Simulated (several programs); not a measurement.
SrHfN2 (ordering on rocksalt) from semi-empirical methods to plane-wave DFT

SrHfN2 as one 4-atom ordering (R-3m) on the rocksalt lattice, relaxed with r2SCAN in the unnamed code, was computed with several methods. Space group R-3m (No. 166), trigonal; a = 3.341 Å, c = 17.711 Å in the conventional setting, 14.27 Å³ an atom. Around Sr lie 6 N at 2.63 Å; around Hf lie 6 N at 2.26 Å; around N lie 3 Hf at 2.26 Å and 3 Sr at 2.63 Å. Computed, not measured; no magnetism was allowed, and whether the structure is a known phase isn't checked.

```cif
data_structure
_symmetry_space_group_name_H-M 'R-3m:H'
_symmetry_Int_Tables_number 166
_cell_length_a 3.3412
_cell_length_b 3.3412
_cell_length_c 17.7113
_cell_angle_alpha 90.000
_cell_angle_beta 90.000
_cell_angle_gamma 120.000
_cell_volume 171.23
loop_
_atom_site_label
_atom_site_type_symbol
_atom_site_symmetry_multiplicity
_atom_site_Wyckoff_symbol
_atom_site_fract_x
_atom_site_fract_y
_atom_site_fract_z
_atom_site_occupancy
Sr1 Sr 3 a 0.00000 0.00000 0.00000 1
Hf1 Hf 3 b 0.66667 0.33333 0.83333 1
N1 N 6 c 0.33333 0.66667 0.89947 1
```

Gaps and times are for a single point on this cell; volume and bulk modulus come from each method's own relaxation or energy curve at fixed shape, which is too stiff where a cell has free coordinates or axes. Times are rough, from shared hosts (Arm Neoverse V1; Arm Neoverse V2), and each method has its own mesh and cell size. A double dagger marks a value from a curve with shape and coordinates held. PM7 (MOPAC), GFN2-xTB (tblite) treat a cluster of cells at its zone centre, which samples few k points: where these miss a band edge, the gap comes out too large for that reason alone. Gaps from k meshes are read at a limited set of points (mesh, symmetry points, PBE's band edges), so each method's own least gap may be somewhat smaller. xTB and the PM methods were fitted mostly to molecules, and can miss a solid's gap by electronvolts. Minimal bases can be far off for gaps. Times of the plane-wave ladder aren't listed, since it ran on unlike processors and cards. GLLB-SC's gap includes the derivative discontinuity. G0W0 is at finite bands, cutoff and mesh. d marks a direct gap, i an indirect one (no mark: not told apart), a dash a value that wasn't computed or didn't pass its checks.

```tsv
method	kind	gap (eV)	own volume (Å³/atom)	bulk modulus (GPa)	atoms computed	processor time
light PBE (260 eV and a coarse mesh)	light plane-wave	0.26 i	–	–	4	1.3 s
PBE	semilocal	0.29 i	14.46	162‡	4	–
r2SCAN	semilocal	0.63 i	14.27	175‡	4	–
GFN2-xTB (tblite)	tight binding	0.30	–	–	cluster	–
PM7 (MOPAC)	semi-empirical	4.97	–	–	cluster	–
PBE/SZV (CP2K)	small basis	0.52 i	15.22‡	144‡	4	–
PBE/DZVP (CP2K)	small basis	0.38 i	14.35‡	165‡	4	–
GLLB-SC (GPAW)	model potential	1.72	–	–	4	–
PBE/single zeta (GPAW)	small basis	0.14 i	–	–	4	–
G0W0@r2SCAN (140 eV screening cutoff)	many-body	0.85	–	–	4	–
G0W0@PBE (210 eV screening cutoff)	many-body	0.79	–	–	4	–
```

Against r2SCAN (0.63 eV) and with closed or daggered gaps left aside, the nearest gap at the points sampled is that of PBE/SZV (CP2K) (-0.11 eV) and the farthest that of PM7 (MOPAC) (+4.34 eV). r2SCAN is only a yardstick of convenience: semilocal gaps usually lie below measured ones, which GLLB-SC and hybrids aim to mend.

Volumes against r2SCAN's: PBE +1.4 %.

Runs without a result: GFN1-xTB (tblite) (single point), PM6 (MOPAC) (single point, out of time).

No spin-orbit coupling is included; it can move band edges with weight on the heavy atoms by tenths of an eV.
